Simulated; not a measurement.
**Surface calculation: zincblende GaAs (110), 3 layers**

The slab is cut from the zincblende crystal, which needn't be the stable phase, as relaxed on PAW files (22.74 Å³/atom), with 16 Å of vacuum and a dipole correction:

```
CELL_PARAMETERS angstrom
4.00656 0.00000 0.00000
0.00000 5.66613 0.00000
0.00000 0.00000 20.00660
ATOMIC_POSITIONS crystal
Ga 0.25000 0.12500 0.39987
As 0.75000 0.87500 0.39987
Ga 0.75000 0.62500 0.50000
As 0.25000 0.37500 0.50000
Ga 0.25000 0.12500 0.60013
As 0.75000 0.87500 0.60013
```

All numbers are r²SCAN results (scalar-relativistic) from the program, with a Γ-centred 8×6×1 k mesh, Fermi–Dirac smearing of 0.02 eV, no spin polarisation. Methods: LAPW: all electrons, basis error target 1 meV/atom; PAW: frozen-core files, cutoff 500 eV.

The bulk energy comes from a cell in the slab's orientation on a 8×6×8 mesh. The surface energy is (E(slab) − N·E(bulk))/2A at zero smearing, the mean of both faces; thin slabs carry quantum-size effects.

The PAW files were made under PBE. The cell is 1×1, so reconstructions are forbidden.

Question: As cut, the LAPW slab lies 3.535 eV above 6 atoms of bulk. What surface energy is that?

Answer: Over two faces of 22.70 Å² it is 77.9 meV/Å², and times 16.02 J/m² per eV/Å² that gives γ = 1.247 J/m².

Question: What do relaxation and the other method give, and what work function comes out?

Answer: 

| method | γ as cut (J/m²) | γ relaxed (J/m²) | Φ as cut (eV) |
| --- | --- | --- | --- |
| LAPW | 1.247 | 0.759 | – |
| PAW | 1.249 | 0.761 | 4.90 |

Question: How do the spacings between the planes relax?

Answer: From the bottom face up: d12 -3.4 % of 2.003 Å, d23 -3.4 % of 2.003 Å. The outer plane rumples by 0.596 Å.

Question: Where do the band edges lie?

Answer: On the k mesh: gap 0.52 eV, valence top 5.26 eV below the vacuum level.

Question: A field of 0.5 V/Å is applied along the normal, atoms held. What follows?

Answer: LAPW finds an induced dipole of 0.3922 e·Å a cell (PAW 0.3923), that is 6.25 Å for 4πα over the area, against 4.47 Å between the outer atoms.

Question: A 2p core hole is made on one atom of each kind in every 1×1 cell (PAW hole dataset, neutral cell, valence without spin). What does it cost by layer?

Answer: layer 1 1128.69 eV, layer 2 1128.71 eV. Shifts between layers mean more than the absolute values, and a whole layer of holes screens otherwise than one hole.

Cost: 9 timed runs behind this (inputs of 4 to 6 atoms) took 9.8 s to 5.5 min of wall time each (median 92 s), on 2 threads of Intel Xeon 6975P-C (Granite Rapids). Launch command: `dft run input.yaml --threads 2 --pin off --max-ram 4096MiB --backend cpu --events-out ev --progress --plain --runs-dir out`. The hosts were shared, and the program was a development build.
